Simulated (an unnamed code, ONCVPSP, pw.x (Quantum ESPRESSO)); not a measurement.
**From atom to crystal: ONCV potential for Nb (Z = 41)**

Nb, optimised norm-conserving Vanderbilt (ONCV), made with ONCVPSP 4.0.1.1 (patched build) (PBEsol, scalar-relativistic). Core [Ar] 3d10, reference 4s2 4p6 4d4 5s1. Waves: 4s+5s: rc 1.85 bohr, ncon 5, nbas 9, qcut 6 1/bohr, 2 projectors; 4p: rc 1.35 bohr, ncon 3, nbas 6, qcut 5.8 1/bohr, 2 projectors, debl 2.4 Ha; 4d: rc 1.35 bohr, ncon 3, nbas 6, qcut 7.1 1/bohr, local. Local part: the d channel. Core correction: Teter function, fcfact 2.25, rcfact 1.8.

Crystal test: sc Nb in pw.x 7.5, no spin, 12³ k-points, Fermi–Dirac smearing 0.01 Ry, cutoffs 155/620 Ry. The reference is all-electron LAPW (unnamed code) with the same functional, mesh and smearing; V0 and B0 come from Birch–Murnaghan fits to the pressures at five volumes. Errors are pseudo minus all-electron; Δ is the rms difference of the E(V) curves that follow from these fits, minima aligned, over ±6 % about the mean V0. Mesh and smearing are coarse, so the numbers serve the comparison and aren't converged zero-temperature values; the lattice is a test structure that the element need not adopt.

```json
{"V (Å³/atom)": "18.214", "P all-electron (GPa)": "10.06", "P pseudo (GPa)": "10.42"}
{"V (Å³/atom)": "18.694", "P all-electron (GPa)": "5.59", "P pseudo (GPa)": "5.90"}
{"V (Å³/atom)": "19.173", "P all-electron (GPa)": "1.63", "P pseudo (GPa)": "1.91"}
{"V (Å³/atom)": "19.652", "P all-electron (GPa)": "-1.87", "P pseudo (GPa)": "-1.63"}
{"V (Å³/atom)": "20.132", "P all-electron (GPa)": "-4.97", "P pseudo (GPa)": "-4.76"}
```

All-electron: a0 = 2.687 Å (V0 = 19.39 Å³/atom), B0 = 142.4 GPa.

Pseudopotential: mean pressure error (GPa): +0.28; a0 (Å): 2.688; a0 error (%): +0.06; B0 error (%): +0.3; Δ (meV/atom): 1.1. Atomic configuration tests: 1 of 4 tests not solved or not reliable.

Question: At the middle volume, how do free energy and pressure move when the wave cutoff is lowered (ecutrho kept at four times it)?

Answer:

```csv
cutoff (Ry),shift of F (meV/atom),shift of P (GPa)
70,+118.2,-1.10
93,+97.6,-0.71
124,+14.7,-1.15
```

The run at the middle volume (84 k-points, 8 iterations) took about 43 s on one core of a shared host (Intel(R) Xeon(R) Platinum 8488C, 96 threads, 744 GiB, load 32).
